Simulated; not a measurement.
CuYO2 as one 4-atom ordering (R-3m) on the rocksalt lattice, relaxed with r2SCAN, was run in a PAW code under altered settings. All numbers are computed, without spin polarisation but where a row says otherwise.

```
Cu Y O
1.0
     1.71690    0.99126    4.77610
    -1.71690    0.99126    4.77610
     0.00000   -1.98251    4.77610
Cu Y O
1 1 2
Direct
  0.00000 0.00000 0.00000
  0.50000 0.50000 0.50000
  0.24628 0.24628 0.24628
  0.75372 0.75372 0.75372
```

The base run's other keys:
```yaml
kpoints:
  mp_grid: { grid: [4, 4, 4] }
hamiltonian:
  xc: hse06
scf:
  occupations: { method: fixed }
  n_extra_bands: 5
```

It takes 19 iterations with 969 plane waves at 420 eV and 13 k points, and leaves a mean stress of -0.02 GPa. The gap over this mesh is 2.759 eV.

Outcomes, with energy and stress as changes against the base:

| setting | outcome | ΔF (meV/atom) | Δ mean stress (GPa) | gap on the mesh (eV) | iterations |
| --- | --- | --- | --- | --- | --- |
| PBE hybrid, exx coeff 0.5, unscreened | converged | – | -2.9 | 6.364 | 26 |
| PBE hybrid, exx coeff 1.5, omega 0.1 1/Å | refused | – | – | – | – |
| scf.max_iter: 5 | converged | 0.0 | 0.0 | 2.759 | 27 |

A dash marks a value that wasn't obtained or can't be compared. Stress is positive in compression.

- PBE hybrid, exx coeff 0.5, unscreened. That is 50 % exact exchange, at all ranges, against HSE06's 25 % screened at 0.208 1/Å. The mean stress moves by -2.9 GPa and the gap on the mesh by +3.605 eV (to 6.364). Totals of different functionals aren't comparable.
- PBE hybrid, exx coeff 1.5, omega 0.1 1/Å. The program doesn't start. Error: invalid value for `hamiltonian.xc.exx.coeff`: must be finite and in (0, 1]; got 1.5

Within 1 meV an atom, 0.1 GPa and 0.005 eV of the base stay: scf.max_iter: 5.

The program warns that its thresholds are loose for a hybrid's stress.

The meshes of the hybrids are coarse, so their gaps aren't converged to the digits shown.
